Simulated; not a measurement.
**Si started on a Ga site next to Ga started in the widest void in wurtzite GaN, 97 atoms, charge 0**

All numbers come from an electronic-structure code (PAW, plane waves, no spin–orbit coupling) at the single k point (¼, ¼, ¼) without its symmetry partners. The atoms were relaxed with PBEsol in a fixed cell; other functionals are single points on those atoms unless said otherwise. The valence top and gap of the host come from its small cell on a dense mesh, with the band extrema sought between the mesh points, lined up by the mean potential, PBEsol gap 1.87 eV, HSE06 gap 3.19 eV, r²SCAN gap 2.35 eV.

Cell: a = 9.548 Å, b = 11.025 Å, c = 10.371 Å, α = 90.00°, β = 90.00°, γ = 90.00°.

Nearest atoms after relaxation, from the placed atom (for vacancies from the middle of the vacant sites): N at 1.73 Å, N at 1.73 Å, N at 1.74 Å, N at 1.80 Å, Ga at 2.46 Å, Ga at 2.82 Å, Ga at 2.86 Å, Ga at 2.88 Å.

Chemical potentials μ are those of reference phases of the elements at zero temperature by the same functional (the usual solids, diamond for C, grey Sn, and the molecules H2, N2, O2, F2, Cl2, Br2 and S8).

```tsv
functional	E(defect) − E(host) − Σ nμ + q·E_VBM (eV)	monopole (eV)	alignment (eV)	formation energy at E_F = VBM (eV)	moment (μB)	wall time, shared host
PBEsol	7.80	0.00	0.00	7.80	0 (no spin)	16 s on NVIDIA GB200 (relaxation)
```

Question: Estimate the formation energy and moment that HSE06 gives on these atoms.

Answer: 8.79 eV at E_F = VBM, moment 0 (no spin). r²SCAN gives 8.69 eV.

HSE06 one-electron levels near the gap (the ten most localised at most), from the host's valence top:

```tsv
level (eV)	spin	filling	atoms sharing it	element of the atom with most weight
-0.21	both	2.00	60.3	spread
-0.08	both	2.00	51.3	spread
1.51	both	2.00	10.8	Ga
2.97	both	2.00	11.8	Ga
```

r²SCAN one-electron levels near the gap (the ten most localised at most), from the host's valence top:

```
level (eV)  spin  filling  atoms sharing it  element of the atom with most weight
     -0.19  both     2.00              60.6                                spread
     -0.06  both     2.00              51.4                                spread
      1.36  both     2.00              11.3                                    Ga
```

The charge may sit partly in a band of the host, at the cell's one k point and not at the band edge; then the formation energy is too high and the charge correction doesn't apply as it stands.

All elements are taken at their own reference at once; growth conditions shift these energies, within the limits that competing phases set.

One k point and a cell of this size can leave errors of several tenths of an eV in such numbers.
